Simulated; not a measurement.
## 17O NMR of the central transition in TaNO under strain

Cell: a structure deposited in the COD, relaxed with PBE at fixed cell and then changed (z stretched by 3 %, ions relaxed).

```yaml
crystal:
  lattice:
    - [4.99000, 0.00000, 0.00000]
    - [0.00000, 5.05000, 0.00000]
    - [-0.88509, 0.00000, 5.27784]
  atoms:
    - { symbol: Ta, position: [0.29343, 0.04608, 0.21754] }
    - { symbol: Ta, position: [0.70657, 0.54608, 0.28246] }
    - { symbol: Ta, position: [0.70657, 0.95392, 0.78246] }
    - { symbol: Ta, position: [0.29343, 0.45392, 0.71754] }
    - { symbol: N, position: [0.44485, 0.75594, 0.47479] }
    - { symbol: N, position: [0.55515, 0.25594, 0.02521] }
    - { symbol: N, position: [0.55515, 0.24406, 0.52521] }
    - { symbol: N, position: [0.44485, 0.74406, 0.97479] }
    - { symbol: O, position: [0.06072, 0.32115, 0.35176] }
    - { symbol: O, position: [0.93928, 0.82115, 0.14824] }
    - { symbol: O, position: [0.93928, 0.67885, 0.64824] }
    - { symbol: O, position: [0.06072, 0.17885, 0.85176] }
```

Atoms are numbered from 1 in the order listed; like atoms form one site, named after its first atom.

Computed with an electronic-structure code: DFT, PBE, plane waves and PAW, scalar-relativistic, 420 eV cutoff, Γ-centred 6×6×6 k-points, Fermi–Dirac smearing 0.02 eV.

17O has I = 5/2 and Q = -25.58 mb (Pyykkö 2018); at 28.2 T its Larmor frequency is ν₀ = 162.8 MHz. Only the quadrupole interaction is simulated: positions count from each site's isotropic chemical shift, and J coupling is left out, as are shift anisotropy and dipolar coupling, which fast spinning averages.

Simulated pattern of one O site (fast magic-angle spinning, Gaussian broadening 0.01 kHz):

offset (kHz), height and a bar:
```
  -0.3929          0 
  -0.3749          4 #
  -0.3570         10 ###
  -0.3391         19 ######
  -0.3211         20 ######
  -0.3032         22 #######
  -0.2853         23 #######
  -0.2673         25 ########
  -0.2494         28 ########
  -0.2315         31 #########
  -0.2135         47 ##############
  -0.1956        100 ##############################
  -0.1777         94 ############################
  -0.1597         92 ############################
  -0.1418         65 ###################
  -0.1239         53 ################
  -0.1059         46 ##############
  -0.0880         41 ############
  -0.0701         37 ###########
  -0.0521         34 ##########
  -0.0342         32 ##########
  -0.0163         30 #########
   0.0016         10 ###
   0.0196          0
```

Task: Which |C_Q| and η does the pattern imply?

Result: The pattern spans 0.374 kHz before broadening and its centre of gravity is at -0.166 kHz, which fixes P_Q; the places of the horns and steps fix η. That gives P_Q = 2.12 MHz, |C_Q| = 1.91 MHz and η = 0.85. The sign of C_Q can't be read from the pattern.

Without spin–orbit coupling the gradients at and beside Ta can be off by some per cent, at some sites by more.

The relaxation (6 steps) took 54 s of wall time (3.2 min of CPU time) and 0.97 GiB at its peak, on 4 threads of Intel Xeon Platinum 8259CL CPU @ 2.50GHz (Skylake/Cascade Lake) (x86_64; 16 cores open to the job, memory cap 8.0 GiB, no GPU), a shared host with a load of 0.7 a core.
